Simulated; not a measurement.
CaO in the h-MgO-type structure, relaxed with r2SCAN, was run under altered settings. All numbers are computed, without spin polarisation but where a row says otherwise.

```
CELL_PARAMETERS angstrom
3.98103 0.00000 0.00000
-1.99051 3.44767 0.00000
0.00000 0.00000 4.77012
ATOMIC_POSITIONS crystal
Ca 0.33333 0.66667 0.25000
Ca 0.66667 0.33333 0.75000
O 0.66667 0.33333 0.25000
O 0.33333 0.66667 0.75000
```

The base run's other keys:
```yaml
kpoints:
  mp_grid: { grid: [6, 6, 2] }
hamiltonian:
  xc: hse06
scf:
  occupations: { method: fixed }
  n_extra_bands: 5
```

It takes 12 iterations with 1311 plane waves at 420 eV and 14 k points, and leaves a mean stress of +0.43 GPa. The gap over this mesh is 4.581 eV. It ran on 4 threads of Arm Neoverse N1 (shared host).

Outcomes, with energy and stress as changes against the base:

| setting | outcome | ΔF (meV/atom) | Δ mean stress (GPa) | gap on the mesh (eV) | iterations | wall time |
| --- | --- | --- | --- | --- | --- | --- |
| PBE hybrid, exx coeff 0.5, omega 0.2078 1/Å | converged | – | -1.6 | 6.074 | 18 | 18 s |
| PBE hybrid, exx coeff 0.05, omega 0.2078 1/Å | converged | – | +1.3 | 3.458 | 9 | 14 s |
| PBE hybrid, exx coeff 1.5, omega 0.1 1/Å | refused | – | – | – | – | 0.02 s |
| kpoints.mp_grid.grid: [8, 8, 1] | converged | +477 | +7.9 | 4.432 | 14 | 14 s |

A dash marks a value that wasn't obtained or can't be compared. Stress is positive in compression. The base took 15 s. The base's mesh is coarse for a hybrid, so its own values aren't converged.

- PBE hybrid, exx coeff 0.5, omega 0.2078 1/Å. That is 50 % exact exchange, screened with ω = 0.2078 1/Å, against HSE06's 25 % screened at 0.208 1/Å. The mean stress moves by -1.6 GPa and the gap on the mesh by +1.492 eV (to 6.074). Totals of different functionals aren't comparable. The program warns that on this mesh the truncation of the exchange isn't bounded, so part of the change can be an error of the mesh.
- PBE hybrid, exx coeff 0.05, omega 0.2078 1/Å. That is 5 % exact exchange, screened with ω = 0.2078 1/Å, against HSE06's 25 % screened at 0.208 1/Å. The mean stress moves by +1.3 GPa and the gap on the mesh by -1.123 eV (to 3.458). Totals of different functionals aren't comparable.
- PBE hybrid, exx coeff 1.5, omega 0.1 1/Å. The program doesn't start. Error: invalid value for `hamiltonian.xc.exx.coeff`: must be finite and in (0, 1]; got 1.5
- kpoints.mp_grid.grid: [8, 8, 1]. The free energy moves by +477 meV an atom, the mean stress by +7.9 GPa (single components by up to 27.4) and the gap on the mesh by -0.149 eV (to 4.432). The mesh is too coarse.

The stress of a hybrid is loosely converged in these runs.

The meshes of the hybrids are coarse, so their gaps aren't converged to the digits shown.
